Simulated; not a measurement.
# LuP: the cell at several levels of theory

The task here is to estimate one member of a computed series from the others.

The runs shown are made with an electronic-structure code. PAW datasets, plane waves, zero pressure. The calculation is spin-unpolarised, and the structure need not be a phase that has been made.

**The structure to begin with**

The sheet's in-plane cell has a = 4.656 Å, b = 4.656 Å (γ = 120.0°), and its outermost atoms lie 0.40 Å apart along the normal. Around Lu lie 3 P at 2.72 Å; around P lie 3 Lu at 2.72 Å.

As a file:

```
CELL_PARAMETERS angstrom
4.65634 0.00000 0.00000
-2.32817 4.03251 0.00000
0.00000 0.00000 16.00000
ATOMIC_POSITIONS crystal
Lu 0.33333 0.66667 0.50000
P 0.66667 0.33333 0.52500
```
The sheet repeats along a and b alone.

The first run:

The input, input.yaml:

```yaml
crystal:
  lattice:
    - [4.6563405674, 0.0, 0.0]
    - [-2.3281702837, 4.03250922, 0.0]
    - [0.0, 0.0, 16.0]
  atoms:
    - { symbol: Lu, position: [0.3333333333, 0.6666666667, 0.5] }
    - { symbol: P, position: [0.6666666667, 0.3333333333, 0.525] }
  periodic: [true, true, false]
kpoints:
  mp_grid: { grid: [6, 6, 1] }
hamiltonian:
  xc: pbe
scf:
  occupations: { method: fermi_dirac, width: 0.02 }
relax:
  f_tol: 0.005
  cell: {}
```

Steps of the session up to this table: Relaxing with PBE; r2SCAN: cell and atoms; Relaxation with PBEsol; Relaxation with LDA; Relaxation with HSE06.

One table of the session follows, with a row left open; its other results are not shown here.

```
 level  a (Å)  area (Å²/atom)
   PBE  4.475           8.670
r2SCAN  4.458           8.607
PBEsol      ?               ?
   LDA  4.395           8.365
 HSE06  4.475           8.671
```

**Question.** Estimate the row for PBEsol.

As computed: a (Å): 4.432; area (Å²/atom): 8.507. In the column «a (Å)» it lies between LDA (4.395) and r2SCAN (4.458).

What this shows: The first relaxation changed the area by -7.6 % from the start. The area spreads over 3.7 % between the levels. LDA's area lies 3.5 % below PBE's.

To keep in mind: Warnings in the runs' records: band table not solved further, slab cell height set.

Wall times with 2 atoms in the input: PBE relaxation, 4.5 s; r2SCAN relaxation, 5.2 s; LDA relaxation, 5.9 s; PBEsol relaxation, 6.5 s; HSE06 relaxation, 51 s. They ran on one NVIDIA H100 GPU, with 2 threads of AMD EPYC 7R13 (Zen 3). This isn't a like-for-like benchmark. The hosts were shared, so the times are rough. The program was a development build.
